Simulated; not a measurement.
# Relaxation of TiSiPt

Aim: in TiSiPt, a borrowed structure type, volume estimated, relax the atoms in a fixed cell, then read levels, charges and fields where it ends.

Computed, not measured: unnamed code, DFT, r2SCAN, no spin polarisation, plane waves, PAW.

### Step 1. The system as given

The structure is orthorhombic, space group Pnma (No. 62). The conventional cell has a = 6.487 Å, b = 3.873 Å, c = 7.467 Å, α = 90.00°, β = 90.00°, γ = 90.00°. Pt (site symmetry m) is surrounded by 4 Si at 2.46 to 2.56 Å. Around Ti (site symmetry m) lie 5 Si at 2.70 to 2.81 Å and 6 Pt at 2.93 to 3.09 Å. Si (site symmetry m) has 4 Pt at 2.46 to 2.56 Å and 5 Ti at 2.70 to 2.81 Å as nearest neighbours.

Structure file:

```cif
data_structure
_symmetry_space_group_name_H-M 'P 1'
_symmetry_Int_Tables_number 1
_cell_length_a 6.4867
_cell_length_b 3.8729
_cell_length_c 7.4675
_cell_angle_alpha 90.000
_cell_angle_beta 90.000
_cell_angle_gamma 90.000
_cell_volume 187.60
loop_
_atom_site_label
_atom_site_type_symbol
_atom_site_fract_x
_atom_site_fract_y
_atom_site_fract_z
_atom_site_occupancy
Pt1 Pt 0.14473 0.25000 0.06331 1
Pt2 Pt 0.35527 0.75000 0.56331 1
Pt3 Pt 0.64473 0.25000 0.43669 1
Pt4 Pt 0.85527 0.75000 0.93669 1
Ti1 Ti 0.02709 0.25000 0.68275 1
Ti2 Ti 0.47291 0.75000 0.18275 1
Ti3 Ti 0.52709 0.25000 0.81725 1
Ti4 Ti 0.97291 0.75000 0.31725 1
Si1 Si 0.25502 0.25000 0.37860 1
Si2 Si 0.24498 0.75000 0.87860 1
Si3 Si 0.75502 0.25000 0.12140 1
Si4 Si 0.74498 0.75000 0.62140 1
```

The first density is read from a saved solution for the starting cell.

### Step 2. Relaxing

Contents of input.yaml:

```yaml
crystal:
  lattice:
    - [6.48669038, 0.0, 0.0]
    - [0.0, 3.87286034, 0.0]
    - [0.0, 0.0, 7.46747344]
  atoms:
    - { symbol: Pt, position: [0.14473, 0.25, 0.06331] }
    - { symbol: Pt, position: [0.35527, 0.75, 0.56331] }
    - { symbol: Pt, position: [0.64473, 0.25, 0.43669] }
    - { symbol: Pt, position: [0.85527, 0.75, 0.93669] }
    - { symbol: Ti, position: [0.02709, 0.25, 0.68275] }
    - { symbol: Ti, position: [0.47291, 0.75, 0.18275] }
    - { symbol: Ti, position: [0.52709, 0.25, 0.81725] }
    - { symbol: Ti, position: [0.97291, 0.75, 0.31725] }
    - { symbol: Si, position: [0.25502, 0.25, 0.3786] }
    - { symbol: Si, position: [0.24498, 0.75, 0.8786] }
    - { symbol: Si, position: [0.75502, 0.25, 0.1214] }
    - { symbol: Si, position: [0.74498, 0.75, 0.6214] }
  symmetry: { tolerance: 0.0003 }
kpoints:
  mp_grid: { grid: [4, 6, 3], shift: [0, 0, 0] }
magnetization:
  spin_polarized: false
scf:
  occupations: { method: fermi_dirac }
  lower_state_search: "off"
hamiltonian:
  pseudopotentials: { kind: paw }
  xc: r2scan
basis:
  ecutwfc: 500
  fft_grid_basis: typed
relax:
  max_steps: 60
  f_tol: 0.03
output:
  forces: true
  stress: true
  eigenvalues: true
  bader: true
  populations: true
  elf: true
  write_potential: true
  volumetric_format: npy
  dos:
    e_range: [-12, 8]
    de: 0.05
    projected: { site_lists: { Pt: [Pt], Si: [Si], Ti: [Ti] } }
  write_density: true
checkpoint:
  read: saved_state
```

The run is started by

```console
$ dft run input.yaml --threads 2 --pin off --max-ram 3584MiB --backend cpu --events-out ev --progress --plain --runs-dir out
```

Log, cut to the lines that bear on the results:

```text
Warning: output.stress: scf.convergence.dr2_threshold = 1e-7 eV (the SCF's general default) is looser than the 1.2e-9 eV advised for a printed stress (1e-10 eV for each atom of the cell: 12). What an SCF threshold leaves in a stress goes as its square root, and in the free energy as the [...]
Warning: RAYON_NUM_THREADS=2 ignored (pool sized by the plan → 2); use --threads N
[...]
Pseudopotentials: kind: paw
Pseudopotential: Pt, paw, valence charge 18, recommended cutoff 500 eV (meta_gga), Pt.paw
Pseudopotential: Ti, paw, valence charge 12, recommended cutoff 500 eV (meta_gga), Ti.paw
Pseudopotential: Si, paw, valence charge 4, recommended cutoff 500 eV (meta_gga), Si.paw
Functional definition: r2SCAN
[...]
Crystal: 12 atoms, lattice volume = 187.598 Å³
Basis set: ecut = 500 eV, 4767 PW (Γ), exchange–correlation on 192×120×240 points (64 copies of the dense FFT grid, shifted against one another)
Bands: 82, of which v1, the nominal top of the filled ones, is band 68 counted from 1 (67 counted from 0)
Symmetry: 8 space group operations
Space group: Pnma (ITA 62), of the structure as read, at distance tolerance 1.7e-3 Å
k-points: 24 of 72
[...]
SCF iter   1: F=-62733.391138 eV  HF=-62733.379802 eV  |F-HF|=1.13e-2  |Δ(HF+E_count)|=         —  Δρ=1.04e-3  dr2=5.58e-4  dr2_τ=4.83e-3  ethr=7.97e-7  ⟨swp⟩=3.0  Hψ=11886  notcnv=0
[...]
relax step   1: F+E_penalty+E_count = -62733.39191939 eV  Δ(F+E_penalty+E_count) = +0.000e0 eV  max|allowed force component| = 4.373e-1 eV/Å  Δτ_max = 0.0000 Å  (7 SCF iters, accepted)
[...]
relax step   2: F+E_penalty+E_count = -62733.42945375 eV  Δ(F+E_penalty+E_count) = -3.753e-2 eV  max|allowed force component| = 4.303e-1 eV/Å  Δτ_max = 0.1186 Å  (7 SCF iters, dr2 threshold 1.20e-5 eV, accepted)
[...]
relax step   3: F+E_penalty+E_count = -62733.47213175 eV  Δ(F+E_penalty+E_count) = -4.268e-2 eV  max|allowed force component| = 6.130e-2 eV/Å  Δτ_max = 0.0556 Å  (6 SCF iters, dr2 threshold 1.16e-5 eV, accepted)
[...]
SCF iter   2: F=-62733.473578 eV  HF=-62733.473824 eV  |F-HF|=2.46e-4  |Δ(HF+E_count)|=   1.89e-2  Δρ=6.35e-4  dr2=6.39e-4  dr2_τ=3.69e-5  ethr=8.25e-7  ⟨swp⟩=2.0  Hψ=4012  notcnv=0
```

### Step 3. The log goes on

Output, continued, cut to the lines that bear on the results:

```text
SCF iter   3: F=-62733.473702 eV  HF=-62733.473768 eV  |F-HF|=6.61e-5  |Δ(HF+E_count)|=   5.60e-5  Δρ=2.83e-4  dr2=1.56e-4  dr2_τ=1.70e-5  ethr=4.70e-7  ⟨swp⟩=2.0  Hψ=2813  notcnv=0
[...]
relax step   4: F+E_penalty+E_count = -62733.47398250 eV  Δ(F+E_penalty+E_count) = -1.851e-3 eV  max|allowed force component| = 2.413e-2 eV/Å  Δτ_max = 0.0080 Å  (6 SCF iters, accepted)
[...]
SCF iter   2: F=-62733.473983 eV  HF=-62733.473983 eV  |F-HF|=8.19e-9  |Δ(HF+E_count)|=   1.47e-8  Δρ=4.21e-6  dr2=4.22e-8  dr2_τ=8.78e-10  ethr=5.95e-11  ⟨swp⟩=6.9  Hψ=10029  notcnv=0
[...]
SCF converged after 2 iterations
Free energy (F): -62733.473983 eV
[...]
E sigma→0 (E₀):  -62733.404092 eV
Entropy (-TS):   -0.139782 eV (-11.648 meV/atom)
Fermi energy:    15.854749 eV
[...]
--- Forces (eV/Å), atoms counted from 1 ---
  atom   1  Pt     0.01380392    -0.00000000     0.02410593
[...]
    - { symbol: Si, position: [0.7400610084805427, 0.75, 0.6226697568587932] }
--- Löwdin populations: 12 sites ---
  site symbol       q [e]
     0     Pt     17.6955
     1     Pt     17.6955
     2     Pt     17.6955
     3     Pt     17.6955
     4     Ti     11.4012
     5     Ti     11.4012
     6     Ti     11.4012
     7     Ti     11.4012
     8     Si      4.5488
     9     Si      4.5488
    10     Si      4.5488
    11     Si      4.5488
  spilling = 0.010425 (of n_electrons = 136.000000)
--- Bader charges: 12 sites ---
  site symbol  charge [e]  shift [e]
     0     Pt     -1.5690     0.0054
     1     Pt     -1.5690     0.0054
     2     Pt     -1.5689     0.0054
     3     Pt     -1.5689     0.0054
     4     Ti      1.4699     0.0051
     5     Ti      1.4699     0.0051
     6     Ti      1.4699     0.0051
     7     Ti      1.4699     0.0051
     8     Si      0.0991     0.0105
     9     Si      0.0992     0.0105
    10     Si      0.0991     0.0105
    11     Si      0.0990     0.0105
  estimated error of the sums over rays = 8.8e-4 e
```

Wall time 5.9 min (2 threads of Intel Xeon Platinum 8259CL at 2.50GHz (Skylake/Cascade Lake), shared host); peak memory 1.3 GiB.

Step by step:

```tsv
step	energy from step 1 (eV/cell)	largest force component (eV/Å)
1	0.0000	0.4373
2	-0.0375	0.4303
3	-0.0802	0.0613
4	-0.0821	0.0241
```

Step 1 is the start.

The largest move, 0.07 Å, is shared by several atoms, Ti5 among them.

### Step 4. States by energy

States per cell by energy window, from dos.tsv and pdos.tsv (tetrahedra; eV from the Fermi level):

```tsv
from	to	total	Pt d	Si p	Ti d
-4.5	-4.0	6.17	4.66	0.81	0.36
-4.0	-3.5	5.97	4.34	0.62	0.48
-3.5	-3.0	4.25	2.97	0.38	0.46
-3.0	-2.5	3.94	2.22	0.68	0.53
-2.5	-2.0	3.52	1.20	0.95	0.90
-2.0	-1.5	3.73	0.85	1.07	1.36
-1.5	-1.0	3.17	0.61	0.85	1.42
-1.0	-0.5	4.29	0.82	0.72	2.44
-0.5	0.0	2.94	0.54	0.35	1.88
0.0	0.5	3.26	0.46	0.17	2.48
0.5	1.0	4.89	0.60	0.28	3.79
1.0	1.5	7.72	0.54	0.30	6.53
1.5	2.0	6.00	0.32	0.26	5.23
```

The bands computed are complete only to about 2.5 eV above the Fermi level.

### Step 5. Charges

Gathered by element (positive charge: electrons given up): Löwdin charges also hold the electrons that the projection spills.

```tsv
element	atoms	Bader charge (e)	Bader volume (Å³)	Löwdin charge (e)
Pt	4	-1.57	22.0	+0.30
Ti	4	+1.47	10.7	+0.60
Si	4	+0.10	14.2	-0.55
```

The Löwdin projection spills 1.0 % of the electrons and depends on the orbitals chosen; where it disagrees with Bader's partition, neither is an observable.

### Step 6. Maps of the fields

Maps in the plane spanned by a and c at height 0.250 along b (axes of the input's cell), one cell: a runs left to right (20 points from zero), c bottom to top (23 points), 90° apart. Near the nuclei they are pseudo-fields.

Valence density. Ten steps from '0' (0.04 e/Å³) to '9' (11.90 e/Å³), finer at the low end (step k begins (100^(k/10) - 1)/99 of the way up):
```
23565321112222221111
12333221246642111111
11122111379973111111
11111111489984110011
44311111379973110012
88631101246642111126
99841100112221111148
99841100011111111148
88631111111122221136
44321111112344432112
12222222123577743211
11222222224799963211
11232122234799974211
11221002334799974211
11221012223577753210
11233222222344432111
11233332111223332211
22333322111123332221
24565421101122211222
46888632111122100233
47999742111123201233
47999742111123222222
36888632111122222222
```

ELF. Ten even steps from '0' (0.04) to '9' (0.80):
```
23554333001112454322
23333341037740122112
12344430275472011111
00023320470075011100
44101210275473011001
87610110047740021017
11740111001100232047
11740111100123442047
77610121112343343116
44102332222333333201
01356654322467643310
36898555533688863332
58995215744788874333
47972524854688863332
36862324863467643421
24786446754333345531
34578887543345688643
43334665322468877765
33454344212577422576
35787533224786262486
47888733335898321475
47888733334799733564
35787533211368865543
```

Atoms within 0.2 Å of the plane, in fractions of a and c: Pt at (0.15, 0.07), Pt at (0.65, 0.43), Ti at (0.03, 0.67), Ti at (0.53, 0.83), Si at (0.26, 0.38), Si at (0.76, 0.12).

Along short contacts, where the density is least:

```tsv
contact	length (Å)	minimum at (fraction)	density (e/Å³)	ELF
Pt1–Si9	2.434	none clear	–	–
Ti5–Si9	2.684	none clear	–	–
Ti5–Pt4	2.965	0.42	0.216	0.20
```

### Step 7. Outcome

```
                                                 quantity                           value
                                                    moves                               3
                                            energy gained                    6.8 meV/atom
                                             largest move                     0.07 Å (Ti)
                     space group (0.01 Å), before / after                     Pnma / Pnma
                          pressure left in the fixed cell                       -10.3 GPa
                                                character                           metal
density of states, mean within 0.25 eV of the Fermi level             2.8 per eV per cell
                                            Bader charges  Pt -1.57, Ti +1.47, Si +0.10 e
```

**Reading.** In the fixed cell the largest move of an atom is 0.07 Å; the energy fell by 6.8 meV per atom. The fixed cell still holds a mean pressure of -10.3 GPa, so it would shrink if let free. The run held to 8 symmetry operations, so a lower structure without them is not ruled out. The cell is metallic; within 0.25 eV of the Fermi level the density of states averages 2.8 per eV per cell, mostly Ti d (74 %) and Pt d (15 %), but it varies sharply: 0.81 at the Fermi level itself, on this mesh. Ti loses most charge (+1.47 e on average) and Pt gains most (-1.57 e).

Caveats: the SCF threshold is loose for a stress.
